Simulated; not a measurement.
Structure: AlIn3N4 as one 8-atom ordering (Pmm2) on the zincblende lattice, at its r2SCAN minimum. Space group Pmm2 (No. 25), orthorhombic; conventional cell a = 3.402 Å, b = 6.874 Å, c = 4.833 Å, 14.13 Å³ an atom. Around Al lie 4 N at 1.90–1.96 Å; around N lie 2 Al at 1.96 Å and 2 In at 2.18 Å; around In lie 4 N at 2.13–2.18 Å; around N lie 1 Al at 1.90 Å and 3 In at 2.15–2.17 Å; around In lie 4 N at 2.14–2.17 Å; around N lie 4 In at 2.13–2.14 Å.

```cif
data_structure
_symmetry_space_group_name_H-M 'P 1'
_symmetry_Int_Tables_number 1
_cell_length_a 3.4022
_cell_length_b 6.8738
_cell_length_c 4.8328
_cell_angle_alpha 90.000
_cell_angle_beta 90.000
_cell_angle_gamma 90.000
_cell_volume 113.02
loop_
_atom_site_label
_atom_site_type_symbol
_atom_site_fract_x
_atom_site_fract_y
_atom_site_fract_z
_atom_site_occupancy
Al1 Al 0.00000 0.00000 0.99626 1
N1 N 0.50000 0.00000 0.19914 1
In1 In 0.50000 0.23663 0.49910 1
N2 N 0.00000 0.22643 0.77165 1
In2 In 0.00000 0.50000 0.99743 1
N3 N 0.50000 0.50000 0.26567 1
In3 In 0.50000 0.76337 0.49910 1
N4 N 0.00000 0.77357 0.77165 1
```

The questions ask for values computed with an electronic-structure code on this geometry. Note: simulated data, non-magnetic, for a generated structure that need not be the stable one.

Given (8×4×6 mesh): With PBE the gap is 0.27 eV and direct, at Γ.

Problem. What does PBE+SOC give for the gap (8×4×6 mesh)?

Solution. With PBE+SOC the gap is 0.27 eV and direct, at Γ. The gap differs by 0.00 eV from PBE's.

Problem. How does the gap change from PBE to r2SCAN (8×4×6)?

Solution. The r2SCAN gap is direct at Γ: 0.59 eV. The gap differs by +0.32 eV from PBE's.

Problem. Estimate the gap with HSE06 on 4×2×4.

Solution. With HSE06 the gap is 1.27 eV and direct, at Γ. The gap differs by +1.00 eV from PBE's.

Problem. Estimate the gap with PBE0 on 4×2×4.

Solution. The PBE0 gap is direct at Γ: 1.95 eV. The gap differs by +1.68 eV from PBE's.

Problem. What do these levels agree on?

Solution. r2SCAN covers 31 % of the step from PBE to HSE06, while HSE06 needs about 5 times r2SCAN's rough cost (on a coarser mesh). For gaps to 0.1 eV, spin-orbit coupling (up to 0.01 eV here) can be left out. Among these functionals the gap stays direct.

Only the levels marked +SOC include spin-orbit coupling.

The meshes of the hybrids are coarse, so their gaps aren't converged to the digits shown.

Time and hardware: 7 timed runs behind this (inputs of 8 atoms) took 7.2 to 60 s of wall time each (median 32 s), on 4 threads of AMD EPYC 9B14 (Zen 4). Among them: PBE band structure, 7.2 s; r2SCAN single point, 12 s; PBE relaxation, 31 s; r2SCAN relaxation, 33 s; HSE06 single point, 58 s; PBE0 single point, 60 s. Launch command: `dft run input.yaml --threads 4 --pin off --max-ram 6451MiB --backend cpu --events-out ev --progress --plain --runs-dir out`. This isn't a like-for-like benchmark. The hosts were shared, and the program was a development build.
